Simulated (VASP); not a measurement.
# Zn2SnN2 (P-6m2) in VASP: a series of runs

Runs on Zn2SnN2. Level: PBE. Tasks: equation of state.

All numbers are computed with VASP 6.6.1; they aren't measurements. Logs are shortened: lines on timing, memory, paths and dates and some standing lists are left out, and cuts for length are marked.

**1. Starting point**

It takes space group P-6m2 (No. 187, hexagonal). Conventional cell: a = 3.378 Å, b = 3.378 Å, c = 8.311 Å, α = 90.00°, β = 90.00°, γ = 120.00°. Around Zn (site symmetry 3m) lie 3 N at 1.97 Å. Around Sn (site symmetry -6m2) lie 2 N at 2.20 Å. N (site symmetry 3m) has 3 Zn at 1.97 Å and 1 Sn at 2.20 Å as nearest neighbours.

The cell was built by a generator and needn't be a form met in nature.

**2. Equation of state, PBE, 16.43 Å³/atom**

INCAR

```
SYSTEM = Zn2SnN2
PREC = Accurate
ENCUT = 520
EDIFF = 1E-6
ISMEAR = 0
SIGMA = 0.1
LREAL = .FALSE.
LASPH = .TRUE.
NELM = 100
ALGO = Normal
ISIF = 4
LWAVE = .FALSE.
LCHARG = .FALSE.
GGA = PE
IBRION = 2
NSW = 30
EDIFFG = -0.02
KPAR = 2
```

KPOINTS

```
Automatic mesh
0
G
  10 10 4
  0 0 0
```

POSCAR

```
Zn2SnN2
1.0
    3.3784090000      0.0000000000      0.0000000000
   -1.6892050000      2.9257880000      0.0000000000
    0.0000000000      0.0000000000      8.3110000000
Zn Sn N
2 1 2
Direct
    0.6666670000      0.3333330000      0.2991900000
    0.6666670000      0.3333330000      0.7008100000
    0.3333330000      0.6666670000      0.0000000000
    0.3333330000      0.6666670000      0.2651870000
    0.3333330000      0.6666670000      0.7348130000
```

Potentials or basis: VASP PAW PBE potentials, release 64 (Zn, Sn_d, N).

On the command line:

```bash
cat potpaw_PBE.64/Zn/POTCAR potpaw_PBE.64/Sn_d/POTCAR potpaw_PBE.64/N/POTCAR > POTCAR
mpirun -np 2 vasp_std > vasp.out
```

OUTCAR:

```text
SYSTEM = Zn2SnN2
   PREC = Accurate
   ENCUT = 520
   EDIFF = 1E-6
   ISMEAR = 0
   LREAL = .FALSE.
   LASPH = .TRUE.
   NELM = 100
   ISIF = 4
   GGA = PE
   IBRION = 2
   NSW = 30
   EDIFFG = -0.02

 ion  position               nearest neighbor table
   1  0.667  0.333  0.299-   4 1.97   4 1.97   4 1.97   3 3.16   3 3.16   3 3.16
   2  0.667  0.333  0.701-   5 1.97   5 1.97   5 1.97   3 3.16   3 3.16   3 3.16
   3  0.333  0.667  0.000-   4 2.20   5 2.20   1 3.16   2 3.16   1 3.16   2 3.16   1 3.16   2 3.16

   4  0.333  0.667  0.265-   1 1.97   1 1.97   1 1.97   3 2.20
   5  0.333  0.667  0.735-   2 1.97   2 1.97   2 1.97   3 2.20

  LATTYP: Found a hexagonal cell.
 ALAT       =     3.3784090000
 C/A-ratio  =     2.4600337023

  Lattice vectors:

 A1 = (   3.3784090000,   0.0000000000,   0.0000000000)
 A2 = (  -1.6892050000,   2.9257880000,   0.0000000000)
 A3 = (   0.0000000000,   0.0000000000,   8.3110000000)

Analysis of symmetry for initial positions (statically):
=====================================================================
 Subroutine PRICEL returns:
 Original cell was already a primitive cell.

 Routine SETGRP: Setting up the symmetry group for a
 hexagonal supercell.

 Subroutine GETGRP returns: Found 12 space group operations
 (whereof 12 operations were pure point group operations)
 out of a pool of 24 trial point group operations.

The static configuration has the point symmetry D_3h.

Analysis of symmetry for dynamics (positions and initial velocities):
=====================================================================
 Subroutine PRICEL returns:
 Original cell was already a primitive cell.

 Routine SETGRP: Setting up the symmetry group for a
 hexagonal supercell.

 Subroutine GETGRP returns: Found 12 space group operations
 (whereof 12 operations were pure point group operations)
 out of a pool of 24 trial point group operations.

The dynamic configuration has the point symmetry D_3h.

 Subroutine INISYM returns: Found 12 space group operations
 (whereof 12 operations are pure point group operations),
 and found     1 'primitive' translations

----------------------------------------------------------------------------------------

                                     Primitive cell

  volume of cell :      82.1502

  direct lattice vectors                    reciprocal lattice vectors
     3.378409000  0.000000000  0.000000000     0.295997317  0.170894182  0.000000000
    -1.689205000  2.925788000  0.000000000     0.000000000  0.341788264  0.000000000
     0.000000000  0.000000000  8.311000000     0.000000000  0.000000000  0.120322464

  length of vectors
     3.378409000  3.378409234  8.311000000     0.341788287  0.341788264  0.120322464

  position of ions in fractional coordinates (direct lattice)
     0.666667000  0.333333000  0.299190000
     0.666667000  0.333333000  0.700810000
     0.333333000  0.666667000  0.000000000
     0.333333000  0.666667000  0.265187000
     0.333333000  0.666667000  0.734813000

  ion indices of the primitive-cell ions
   primitive index   ion index
                 1           1
                 2           2
                 3           3
                 4           4
                 5           5

----------------------------------------------------------------------------------------

 KPOINTS: Automatic mesh

Automatic generation of k-mesh.
 Grid dimensions read from file:
 generate k-points for:   10   10    4

 Generating k-lattice:

  Cartesian coordinates                     Fractional coordinates (reciprocal lattice)
     0.029599732  0.017089418  0.000000000     0.100000000  0.000000000  0.000000000
     0.000000000  0.034178826  0.000000000     0.000000000  0.100000000  0.000000000
     0.000000000  0.000000000  0.030080616     0.000000000  0.000000000  0.250000000

  Length of vectors
     0.034178829  0.034178826  0.030080616

  Shift w.r.t. Gamma in fractional coordinates (k-lattice)
     0.000000000  0.000000000  0.000000000

 Subroutine IBZKPT returns following result:
 ===========================================

 Found     42 irreducible k-points:

 Following reciprocal coordinates:
            Coordinates               Weight
  0.000000  0.000000  0.000000      1.000000
  0.100000  0.000000  0.000000      6.000000
  0.200000  0.000000  0.000000      6.000000
  0.300000  0.000000  0.000000      6.000000
  0.400000 -0.000000  0.000000      6.000000
  0.500000  0.000000  0.000000      3.000000
[... 16 lines left out ...]
  0.300000  0.100000  0.250000     24.000000
  0.400000  0.100000  0.250000     24.000000
 [... further k-points ...]
   k-points           NKPTS =     42   k-points in BZ     NKDIM =     42   number of bands    NBANDS=     28
   number of dos      NEDOS =    301   number of ions     NIONS =      5
   total plane-waves  NPLWV =  50176
   dimension x,y,z NGX =    28 NGY =   28 NGZ =   64
   dimension x,y,z NGXF=    56 NGYF=   56 NGZF=  128
   ions per type =               2   1   2
   NGX,Y,Z   is equivalent  to a cutoff of  13.78, 13.78, 12.80 a.u.
   NGXF,Y,Z  is equivalent  to a cutoff of  27.56, 27.56, 25.60 a.u.
 SYSTEM =  Zn2SnN2
   PREC   = accura    normal or accurate (medium, high low for compatibility)
   ISTART =      0    job   : 0-new  1-cont  2-samecut
   ICHARG =      2    charge: 1-file 2-atom 10-const
   ISPIN  =      1    spin polarized calculation?
   LNONCOLLINEAR =      F non collinear calculations
   LSORBIT =      F    spin-orbit coupling
   LASPH  =      T    aspherical Exc in radial PAW
   ENCUT  =  520.0 eV  38.22 Ry    6.18 a.u.   6.28  6.28 15.45*2*pi/ulx,y,z
   NELM   =    100;   NELMIN=  2; NELMDL= -5     # of ELM steps
   EDIFF  = 0.1E-05   stopping-criterion for ELM
   LREAL  =      F    real-space projection
   EDIFFG = -.2E-01   stopping-criterion for IOM
   NSW    =     30    number of steps for IOM
   IBRION =      2    ionic relax: 0-MD 1-quasi-New 2-CG
   NFREE  =      1    steps in history (QN), initial steepest desc. (CG)
   ISIF   =      4    stress and relaxation
   ISYM   =      2    0-nonsym 1-usesym 2-fastsym
   POTIM  = 0.5000    time-step for ionic-motion
   TEBEG  =    0.0;   TEEND  =   0.0 temperature during run
   PSTRESS=    0.0 pullay stress
   NELECT =      48.0000    total number of electrons
   NUPDOWN=      -1.0000    fix difference up-down
   EMIN   =  10.00;   EMAX   =-10.00  energy-range for DOS
   EFERMI =   0.00;   METHOD = LEGACY
   ISMEAR =     0;   SIGMA  =   0.10  broadening in eV -4-tet -1-fermi 0-gaus
   EFERMI_NEDOS =   21; number of points for ismear=-14 and -15
   IALGO  =     38    algorithm
   IMIX   =      4    mixing-type and parameters
     AMIX     =   0.40;   BMIX     =  1.00
     AMIX_MAG =   1.60;   BMIX_MAG =  1.00
  volume/ion in A,a.u.               =      16.43       110.88
  Fermi-wavevector in a.u.,A,eV,Ry     =   1.368629  2.586334 25.485696  1.873146
  Thomas-Fermi vector in A             =   2.494576
   LORBIT       =      0    0 simple, 1 ext, 2 COOP (PROOUT), +10 PAW based schemes
   GGA     = PE    functional components
   LHFCALC =     F    Hartree Fock is set to
   AEXX    =    0.0000 exact exchange contribution
   IVDW    =     0    specifies the selected vdW correction
   LEPSILON=     F    determine dielectric tensor
   LRPA    =     F    only Hartree local field effects (RPA)
 conjugate gradient relaxation of ions
 non-spin polarized calculation
 Gauss-broadening in eV      SIGMA  =   0.10
  energy-cutoff  :      520.00
  volume of cell :       82.15
 maximum number of plane-waves:      2238
 NGX is ok and might be reduce to    28
   NGX = 13   NGY = 13   NGZ = 31

 number of electron      47.9999995 magnetization

 Free energy of the ion-electron system (eV)
  ---------------------------------------------------
  ext. energy  EPLUGINS =         0.00000000
  ---------------------------------------------------
  free energy    TOTEN  =       -21.04579049 eV

  energy without entropy =      -21.04044314  energy(sigma->0) =      -21.04311681

 E-fermi :   3.6031     XC(G=0): -10.1650

 val. band max:        3.5449760543   @ k =   0.0000   0.0000   0.5000
 cond. band min:       3.6148877406   @ k =   0.3000   0.3000   0.2500
 fundamental gap:      0.0699116863
 Fermi energy:         3.6030802132

 k-point     1 :       0.0000    0.0000    0.0000
  band No.  band energies     occupation
      1     -17.9830      2.00000
      2     -17.9830      2.00000
      3     -17.9551      2.00000
      4     -17.7774      2.00000
      5     -17.7774      2.00000
      6     -11.1434      2.00000
[... 20 lines left out ...]
     27       8.8879      0.00000
     28      10.5076      0.00000

 k-point     2 :       0.1000    0.0000    0.0000
  band No.  band energies     occupation
      1     -17.9856      2.00000
      2     -17.9701      2.00000
      3     -17.9470      2.00000
      4     -17.7843      2.00000
      5     -17.7789      2.00000
      6     -11.0602      2.00000
[... 20 lines left out ...]
     27       8.7990      0.00000
     28      10.2668      0.00000

 k-point     3 :       0.2000    0.0000    0.0000
  band No.  band energies     occupation
      1     -17.9953      2.00000
      2     -17.9361      2.00000
      3     -17.9229      2.00000
      4     -17.8022      2.00000
      5     -17.7831      2.00000
      6     -10.8325      2.00000
[... 20 lines left out ...]
     27       7.9112      0.00000
     28       9.5270      0.00000

 k-point     4 :       0.3000    0.0000    0.0000
  band No.  band energies     occupation
      1     -18.0087      2.00000
      2     -17.8938      2.00000
      3     -17.8922      2.00000
      4     -17.8241      2.00000
      5     -17.7882      2.00000
      6     -10.5283      2.00000
[... 20 lines left out ...]
     27       7.8839      0.00000
     28       8.6781      0.00000

 k-point     5 :       0.4000   -0.0000    0.0000
  band No.  band energies     occupation
      1     -18.0199      2.00000
      2     -17.8673      2.00000
      3     -17.8593      2.00000
      4     -17.8416      2.00000
      5     -17.7924      2.00000
      6     -10.2603      2.00000
[... 20 lines left out ...]
     27       8.1190      0.00000
     28       8.4169      0.00000

 k-point     6 :       0.5000    0.0000    0.0000
  band No.  band energies     occupation
      1     -18.0242      2.00000
      2     -17.8579      2.00000
      3     -17.8482      2.00000
      4     -17.8460      2.00000
      5     -17.7940      2.00000
      6     -10.1520      2.00000
[... 463 lines left out ...]
      5     -17.7823      2.00000
      6     -10.8858      2.00000
[... 20 lines left out ...]
     27       8.3404      0.00000
     28       8.9955      0.00000

 k-point    22 :       0.2000    0.1000    0.2500
  band No.  band energies     occupation
      1     -17.9929      2.00000
      2     -17.9314      2.00000
      3     -17.8910      2.00000
      4     -17.8149      2.00000
      5     -17.7882      2.00000
      6     -10.6222      2.00000
[... 20 lines left out ...]
     27       7.8009      0.00000
     28       8.0328      0.00000

 k-point    23 :       0.3000    0.1000    0.2500
  band No.  band energies     occupation
      1     -18.0028      2.00000
      2     -17.8961      2.00000
      3     -17.8627      2.00000
      4     -17.8332      2.00000
      5     -17.7941      2.00000
      6     -10.3412      2.00000
[... 20 lines left out ...]
     27       7.3607      0.00000
     28       8.2824      0.00000

 k-point    24 :       0.4000    0.1000    0.2500
  band No.  band energies     occupation
      1     -18.0095      2.00000
      2     -17.8663      2.00000
      3     -17.8527      2.00000
      4     -17.8445      2.00000
      5     -17.7978      2.00000
      6     -10.1687      2.00000
[... 20 lines left out ...]
     27       7.0686      0.00000
     28       8.5824      0.00000

 [... further k-points ...]

------------------------ aborting loop because EDIFF is reached ----------------------------------------

  FORCE on cell =-STRESS in cart. coord.  units (eV):
  Direction    XX          YY          ZZ          XY          YZ          ZX
  --------------------------------------------------------------------------------------
  -------------------------------------------------------------------------------------
  Total        0.0017838      0.0017838      0.0308725     -0.0000000      0.0000000      0.0000000
  in kB        0.0347894      0.0347894      0.6021084     -0.0000000      0.0000000      0.0000000
  external PRESSURE =       0.2238958 kB  Pullay stress =       0.0000000 kB

 VOLUME and BASIS-vectors are now :
 -----------------------------------------------------------------------------
  energy-cutoff  :      520.00
  volume of cell :       82.15
      direct lattice vectors                 reciprocal lattice vectors
     3.378409000  0.000000000  0.000000000     0.295997317  0.170894182  0.000000000
    -1.689205000  2.925788000  0.000000000     0.000000000  0.341788264  0.000000000
     0.000000000  0.000000000  8.311000000     0.000000000  0.000000000  0.120322464

 POSITION                                       TOTAL-FORCE (eV/Angst)
 -----------------------------------------------------------------------------------
      1.68921      0.97526      2.48657         0.000000      0.000000     -0.000085
      1.68921      0.97526      5.82443         0.000000     -0.000000      0.000085
     -0.00000      1.95053      0.00000        -0.000000      0.000000      0.000000
     -0.00000      1.95053      2.20397        -0.000000      0.000000      0.002841
     -0.00000      1.95053      6.10703        -0.000000      0.000000     -0.002841
 -----------------------------------------------------------------------------------
    total drift:                                0.002356     -0.001362      0.000000

  FREE ENERGIE OF THE ION-ELECTRON SYSTEM (eV)
  ---------------------------------------------------
  free  energy   TOTEN  =       -21.0457904871 eV

  energy  without entropy=      -21.0404431366  energy(sigma->0) =      -21.04311681

 reached required accuracy - stopping structural energy minimisation
```

Run time: 60 s. Hardware: 2 MPI ranks of Intel Xeon Platinum 8259CL at 2.50GHz (Skylake/Cascade Lake), shared host; peak memory 0.26 GiB.

Results:

```
Free energy            : -21.0458 eV
Pressure               : 0.0 GPa
Band gap on the k mesh : none (metal or under the smearing width)
```

(Continued in part 2 of 2.)
